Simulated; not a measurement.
An input:

```yaml
crystal:
  lattice:
    - [2.9083145046, 0.0, 0.0]
    - [-1.4541572523, 2.5186742432, 0.0]
    - [0.0, 0.0, 9.6556500292]
  atoms:
    - { symbol: Pd, position: [0.0, 0.0, 1.0], spin: 0.368 }
    - { symbol: Pd, position: [0.0, 0.0, 0.5], spin: 0.368 }
    - { symbol: Pd, position: [0.3333333333, 0.6666666667, 0.25], spin: 0.373 }
    - { symbol: Pd, position: [0.6666666667, 0.3333333333, 0.75], spin: 0.373 }
hamiltonian:
  xc: blyp
  pseudopotentials:
    kind: paw
    paw:
      Pd: "pseudopotentials/Pd.paw"
basis:
  ecutwfc: 420
  fft_grid_basis: typed
kpoints:
  mp_grid: { grid: [14, 14, 4], shift: [0, 0, 0] }
magnetization:
  spin_polarized: true
scf:
  occupations: { method: fermi_dirac, width: 0.05 }
  lower_state_search: "off"
output:
  stress: true
```

and its output:

```
Engine: dft, aarch64-unknown-linux-gnu
Pseudopotentials: kind: paw
Pseudopotential: Pd, paw, valence charge 18, recommended cutoff 420 eV (normal) 
Functional definition: BLYP
  parameter beta = 0.0042
  parameter a = 0.04918
  parameter b = 0.132
  parameter c = 0.2533
  parameter d = 0.349
  exchange = b88_x(beta = beta)
  correlation = lyp_c(a = a, b = b, c = c, d = d)
Crystal: 4 atoms, lattice volume = 70.729 Å³
Basis set: ecut = 420 eV, 1389 PW (Γ), exchange–correlation on 40×40×144 points (8 copies of the dense FFT grid, shifted against one another)
Bands: 45, of which v1, the nominal top of the filled ones, is band 36 counted from 1 (35 counted from 0)
Symmetry: 24 space group operations
Space group: P63/mmc (ITA 194), of the structure as read, at distance tolerance 4.1e-5 Å
Magnetic group: BNS 194.263 (UNI 1493), of the structure as read, at distance tolerance 4.1e-5 Å
k-points: 72 of 784
Non-local potential: Pd, projectors of the file, l = 0: 2, l = 1: 2, l = 2: 2, l = 3: 1
PAW form: soft (Blöchl's): semilocal exchange-correlation on the pseudo side does not see the compensation charge
PAW frozen core: Pd, regenerated for the run's functional, and the local potential with it (the file was generated under x = pbe(κ = 0.804, μ = 0.2195149727645171), c = pbe(β = 0.06672455060314922))
PAW one-centre angular grid: Pd, 590 points (default); XC on 64 Gauss nodes
Initial density: superposition of atomic densities (chi_scale 0.1, normalization cell)
Starting moments: Σ|m| = 1.482 μB on 4 of 4 sites
Initial wavefunctions: pseudopotential atomic-orbital guess
Functional: x = b88, c = lyp
SCF iter   1: F=—  HF=-27954.050651 eV  |F-HF|=—  |Δ(HF+E_count)|=         —  Δρ=7.12e-2 (↑7.12e-2 ↓6.94e-2)  dr2=1.51e1  dr2_m=1.26e-2  M=1.348 μB ∫|m|=1.386 μB  β_m=0.30  ethr=3.10e-3  ⟨swp⟩=6.2  Hψ=24211  notcnv=0  defer=67
spin=Collinear: Kerker preconditioning applied to the charge; magnetization (m = ρ↑ − ρ↓) channel mixes plain (no charge-response kernel on spin).
SCF iter   2: F=—  HF=-27951.304956 eV  |F-HF|=—  |Δ(HF+E_count)|=    2.75e0  Δρ=3.86e-2 (↑3.65e-2 ↓3.86e-2)  dr2=4.35e0  dr2_m=6.12e-3  M=1.409 μB ∫|m|=1.452 μB  β_m=1.00  ethr=3.10e-3  ⟨swp⟩=2.0  Hψ=11331  notcnv=0  defer=290
SCF iter   3: F=—  HF=-27950.221007 eV  |F-HF|=—  |Δ(HF+E_count)|=    1.08e0  Δρ=1.33e-2 (↑1.32e-2 ↓1.33e-2)  dr2=2.17e-1  dr2_m=1.85e-3  M=1.462 μB ∫|m|=1.524 μB  β_m=1.00  ethr=3.10e-3  ⟨swp⟩=2.0  Hψ=10379  notcnv=0  defer=294
SCF iter   4: F=—  HF=-27950.196111 eV  |F-HF|=—  |Δ(HF+E_count)|=   2.49e-2  Δρ=4.24e-3 (↑3.11e-3 ↓4.24e-3)  dr2=3.75e-2  dr2_m=9.06e-4  M=1.498 μB ∫|m|=1.567 μB  β_m=0.30  ethr=3.01e-4  ⟨swp⟩=2.0  Hψ=12961  notcnv=0  defer=335
SCF iter   5: F=—  HF=-27950.201023 eV  |F-HF|=—  |Δ(HF+E_count)|=   4.91e-3  Δρ=1.94e-3 (↑1.94e-3 ↓1.81e-3)  dr2=3.12e-3  dr2_m=3.29e-4  M=1.507 μB ∫|m|=1.578 μB  β_m=1.00  ethr=5.21e-5  ⟨swp⟩=1.0  Hψ=6145  notcnv=0  defer=335
SCF iter   6: F=—  HF=-27950.201754 eV  |F-HF|=—  |Δ(HF+E_count)|=   7.31e-4  Δρ=1.46e-3 (↑1.46e-3 ↓1.34e-3)  dr2=1.94e-3  dr2_m=9.88e-5  M=1.526 μB ∫|m|=1.600 μB  β_m=1.00  ethr=4.33e-6  ⟨swp⟩=1.0  Hψ=6145  notcnv=0  defer=335
SCF iter   7: F=—  HF=-27950.203485 eV  |F-HF|=—  |Δ(HF+E_count)|=   1.73e-3  Δρ=4.07e-4 (↑3.37e-4 ↓4.07e-4)  dr2=1.28e-4  dr2_m=4.46e-5  M=1.539 μB ∫|m|=1.616 μB  β_m=1.00  ethr=2.70e-6  ⟨swp⟩=2.0  Hψ=10836  notcnv=0  defer=335
SCF iter   8: F=—  HF=-27950.203746 eV  |F-HF|=—  |Δ(HF+E_count)|=   2.61e-4  Δρ=3.08e-4 (↑2.31e-4 ↓3.08e-4)  dr2=5.77e-5  dr2_m=1.82e-5  M=1.547 μB ∫|m|=1.626 μB  β_m=0.30  ethr=1.78e-7  ⟨swp⟩=1.7  Hψ=6769  notcnv=0  defer=335
Mixer restart at iter 8: flushing history
spin-set hold released at iteration 8 (site moments contracting): the magnetisation degrees of freedom join the quasi-Newton model from the next iteration; the mixer history was flushed
SCF iter   9: F=—  HF=-27950.203926 eV  |F-HF|=—  |Δ(HF+E_count)|=   1.81e-4  Δρ=2.99e-4 (↑2.04e-4 ↓2.99e-4)  dr2=4.24e-5  dr2_m=2.37e-5  M=1.551 μB ∫|m|=1.630 μB  β_m=0.65  ethr=8.02e-8  ⟨swp⟩=1.5  Hψ=7960  notcnv=0  defer=335
SCF iter  10: F=—  HF=-27950.204153 eV  |F-HF|=—  |Δ(HF+E_count)|=   2.27e-4  Δρ=1.85e-4 (↑1.85e-4 ↓1.70e-4)  dr2=1.96e-5  dr2_m=1.74e-5  M=1.563 μB ∫|m|=1.645 μB  β_m=0.82  ethr=5.89e-8  ⟨swp⟩=2.0  Hψ=11290  notcnv=0  defer=335
SCF iter  11: F=—  HF=-27950.204175 eV  |F-HF|=—  |Δ(HF+E_count)|=   2.13e-5  Δρ=1.91e-4 (↑1.23e-4 ↓1.91e-4)  dr2=7.40e-5  dr2_m=6.90e-6  M=1.567 μB ∫|m|=1.649 μB  β_m=0.82  ethr=2.72e-8  ⟨swp⟩=2.0  Hψ=8788  notcnv=0  defer=335
SCF iter  12: F=—  HF=-27950.204175 eV  |F-HF|=—  |Δ(HF+E_count)|=   3.09e-7  Δρ=1.02e-4 (↑3.34e-5 ↓1.02e-4)  dr2=1.72e-5  dr2_m=1.22e-6  M=1.569 μB ∫|m|=1.653 μB  β_m=0.72  ethr=2.72e-8  ⟨swp⟩=2.0  Hψ=8796  notcnv=0  defer=335
SCF iter  13: F=—  HF=-27950.204174 eV  |F-HF|=—  |Δ(HF+E_count)|=   1.04e-6  Δρ=1.96e-5 (↑6.98e-6 ↓1.96e-5)  dr2=6.51e-7  dr2_m=4.40e-8  M=1.571 μB ∫|m|=1.654 μB  β_m=0.86  ethr=2.39e-8  ⟨swp⟩=1.1  Hψ=6349  notcnv=0  defer=335
SCF iter  14: F=-27950.204174 eV  HF=-27950.204174 eV  |F-HF|=1.89e-9  |Δ(HF+E_count)|=   2.82e-8  Δρ=2.48e-6 (↑1.33e-6 ↓2.48e-6)  dr2=8.15e-9  dr2_m=6.51e-10  M=1.571 μB ∫|m|=1.655 μB  ethr=1.39e-10  ⟨swp⟩=2.2  Hψ=19686  notcnv=0
SCF 1 converged in 14 iterations: F = -27950.204174 eV  dr2 = 8.15e-9
SCF converged after 14 iterations
Magnetization: 1.5710 μB (36.7855 up, 35.2145 down)
Absolute magnetization: 1.6546 μB (∫|ρ↑−ρ↓|, with the PAW one-centre terms)
Spin contamination: 0.0052 ħ² per cell (⟨S²⟩ above its minimum at these occupations)
Per-site moments (μB) at R_I (Å): [(0.3964540264041458, 1.1996797331526552), (0.39645402640414584, 1.1996797331526552), (0.4074369517836343, 1.1996797331526552), (0.40743695178363426, 1.1996797331526552)]
Free energy (F): -27950.204174 eV
Harris-Foulkes:  -27950.204174 eV  (|F-HF|=1.89e-9)
Internal energy: -27950.138069 eV  (E = F + TS)
E sigma→0 (E₀):  -27950.171121 eV
Entropy (-TS):   -0.066105 eV (-16.526 meV/atom)
Fermi energy:    15.910255 eV
--- Per-component energies (eV) ---
  E_band       = -785.211683
  E_kinetic    = 2047.465613
  E_local      = -8011.405070  (includes V_loc(G=0)·N_el)
  E_nonlocal   = 865.305808
  E_hartree    = 3223.812949
  E_xc         = -658.977361
  E_vxc        = -824.736370  (∫ρ·V_xc dr)
  E_paw        = -15072.464496  (= ΣΔE_a)
  E_vpaw       = -1309.477403  (= ΣTr[D̂ρ^β])
  E_aug_tail   = 0.000744  (compensation charges beyond the density's cutoff)
  E_ewald      = -10344.223568
  E_core_change = 0.347311  (= ΣΔE_core)
  E_smearing   = -0.066105  (= −TS)
  E_closure    = 0.000000  (closes the sum)
  Σ components = -27950.204174   (vs F -27950.204174, Δ=0.00e0)
--- Stress (GPa, compression-positive) ---
       -7.885687      -0.000000       0.000000
        0.000000      -7.885687       0.000000
        0.000000       0.000000      -8.368382
  P = ⅓ Tr σ = -8.0466 GPa (-80.466 kbar)
```

Run time: the BLYP equation of state behind this (4 atoms in its input) took 15 s of wall time on 2 threads of Arm Neoverse V2. The host was shared with other jobs. The program was a development build.
